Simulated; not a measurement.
Calculated with an electronic-structure code: MnSb, settings compared

Launch command:

```bash
dft run input.yaml --threads 1 --pin off --max-ram 2560MiB --backend cpu --events-out ev --progress --plain --runs-dir out
```

input.yaml:

```yaml
crystal:
  lattice:
    - [3.404209, 0.0, 0.0]
    - [0.0, 3.404209, 0.0]
    - [0.0, 0.0, 3.404209]
  atoms:
    - { symbol: Mn, position: [0.0, 0.0, 0.0] }
    - { symbol: Sb, position: [0.5, 0.5, 0.5] }
  symmetry: { tolerance: 0.0003 }
kpoints:
  mp_grid: { grid: [5, 5, 5], shift: [0, 0, 0] }
magnetization:
  spin_polarized: false
scf:
  occupations: { method: gaussian, width: 0.0166 }
hamiltonian:
  pseudopotentials: { kind: paw }
  xc: pbe
basis:
  ecutwfc: 420
output:
  forces: true
  stress: true
  eigenvalues: true
```

Origin of the cell: a known structure type with other elements, at an estimated volume, so it need not be a known compound.

Output of this run (shortened):

```
Pseudopotentials: kind: paw
Pseudopotential: Mn, paw, valence charge 15, recommended cutoff 420 eV (normal), Mn.paw
Pseudopotential: Sb, paw, valence charge 15, recommended cutoff 420 eV (normal), Sb.paw
Functional definition: PBE
  exchange = pbe_x(kappa = kappa, mu = beta*pi^2/3)
  correlation = pbe_c(beta = beta)
Crystal: 2 atoms, lattice volume = 39.450 Å³
Basis set: ecut = 420 eV, 751 PW (Γ), exchange–correlation on 48×48×48 points (8 copies of the dense FFT grid, shifted against one another)
Bands: 19, of which v1, the nominal top of the filled ones, is band 15 counted from 1 (14 counted from 0)
Symmetry: 48 space group operations
Space group: Pm-3m (ITA 221), of the structure as read, at distance tolerance 1.0e-3 Å
k-points: 10 of 125
[… 4 lines left out …]
Initial density: superposition of atomic densities (neutral atoms: chi_scale 0, normalization atom), corrected by the library's trained network
Functional: x = pbe(κ = 0.804, μ = 0.219515), c = pbe(β = 0.066725)
SCF iter   1: F=—  HF=-10381.860592 eV  Δρ=1.49e-2  dr2=1.15e-1
SCF iter   2: F=—  HF=-10381.856342 eV  Δρ=1.19e-2  dr2=7.49e-2
SCF iter   3: F=—  HF=-10381.850530 eV  Δρ=3.34e-3  dr2=6.42e-3
SCF iter   4: F=—  HF=-10381.849905 eV  Δρ=2.89e-4  dr2=1.93e-5
SCF iter   5: F=—  HF=-10381.849973 eV  Δρ=6.22e-5  dr2=4.73e-7
SCF iter   6: F=-10381.849974 eV  HF=-10381.849974 eV  Δρ=1.46e-5  dr2=3.78e-8
SCF 1 converged in 6 iterations: F = -10381.849974 eV  dr2 = 3.78e-8
SCF converged after 6 iterations
Free energy (F): -10381.849974 eV
Harris-Foulkes:  -10381.849974 eV  (|F-HF|=2.22e-8)
Internal energy: -10381.848642 eV  (E = F + TS)
E sigma→0 (E₀):  -10381.849308 eV
Entropy (-TS):   -0.001332 eV (-0.666 meV/atom)
Fermi energy:    13.307408 eV
--- Per-component energies (eV) ---
  E_band       = -370.300238
  E_kinetic    = 511.856597
  E_local      = -3366.731320  (includes V_loc(G=0)·N_el)
  E_nonlocal   = 607.770105
  E_hartree    = 1458.447290
  E_xc         = -250.220973
  E_vxc        = -239.292781  (∫ρ·V_xc dr)
  E_paw        = -5879.368040  (= ΣΔE_a)
  E_vpaw       = -800.799918  (= ΣTr[D̂ρ^β])
  E_aug_tail   = -0.000011  (compensation charges beyond the density's cutoff)
  E_ewald      = -3463.602289
  E_smearing   = -0.001332  (= −TS)
  Σ components = -10381.849974   (vs F -10381.849974, Δ=0.00e0)
--- Forces (eV/Å), atoms counted from 1 ---
  atom   1  Mn    -0.000000    -0.000000     0.000000
  atom   2  Sb     0.000000     0.000000     0.000000
  max |Σ_I F_I| component: 0.0 eV/Å
--- Stress (GPa, compression-positive) ---
      -17.029698       0.000000       0.000000
        0.000000     -17.029698       0.000000
       -0.000000       0.000000     -17.029698
  P = ⅓ Tr σ = -17.0297 GPa (-170.297 kbar)
```

The same input was run again with these changes:

1. `basis.ecutwfc` 420 → "700 eV"; `hamiltonian.xc` pbe → rpbe; `scf.occupations.width` 0.0166 → 0.2
2. `scf.initial_density.chi_scale` default → 0.3; `accuracy` default → medium
3. `accuracy` default → medium; `scf.mixing.algorithm` default → broyden; `scf.mixing.beta` default → 0.5; `kpoints.mp_grid.grid` [5, 5, 5] → [3, 3, 3]
4. `output.forces` misspelt as Forces; `scf.max_iter` default → 50

```json
{"run": "base", "end": "converged", "SCF iterations": "6", "P (GPa)": "-17.03", "max force component (eV/Å)": "0.000", "moment (μB)": "–", "ΔE(σ→0) (meV/atom)": "0"}
{"run": "1", "end": "converged", "SCF iterations": "7", "P (GPa)": "-15.09", "max force component (eV/Å)": "0.000", "moment (μB)": "–", "ΔE(σ→0) (meV/atom)": "–"}
{"run": "2", "end": "converged", "SCF iterations": "8", "P (GPa)": "-17.03", "max force component (eV/Å)": "0.000", "moment (μB)": "–", "ΔE(σ→0) (meV/atom)": "0.00"}
{"run": "3", "end": "converged", "SCF iterations": "7", "P (GPa)": "-17.21", "max force component (eV/Å)": "0.000", "moment (μB)": "–", "ΔE(σ→0) (meV/atom)": "-118.02"}
{"run": "4", "end": "input refused", "SCF iterations": "0", "P (GPa)": "–", "max force component (eV/Å)": "–", "moment (μB)": "–", "ΔE(σ→0) (meV/atom)": "–"}
```

Energies are compared only where functional, datasets, charge and starting cell are the same.

Not properties of the system: run 1 (too coarse or loose: `scf.occupations.width` = 0.2), run 3 (too coarse or loose: `kpoints.mp_grid.grid` = [3, 3, 3]).

Caveats of the base run: no spin polarisation, so a magnetic state may lie lower; no spin-orbit coupling, though heavy elements are present; the k mesh is coarse if the cell is a metal.

Run 1: forces of this functional can be a tenth off on datasets made under PBE; wide smearing.

The base run took 0.75 s of wall time on 1 CPU thread(s) of a shared host, from the program's own first density.
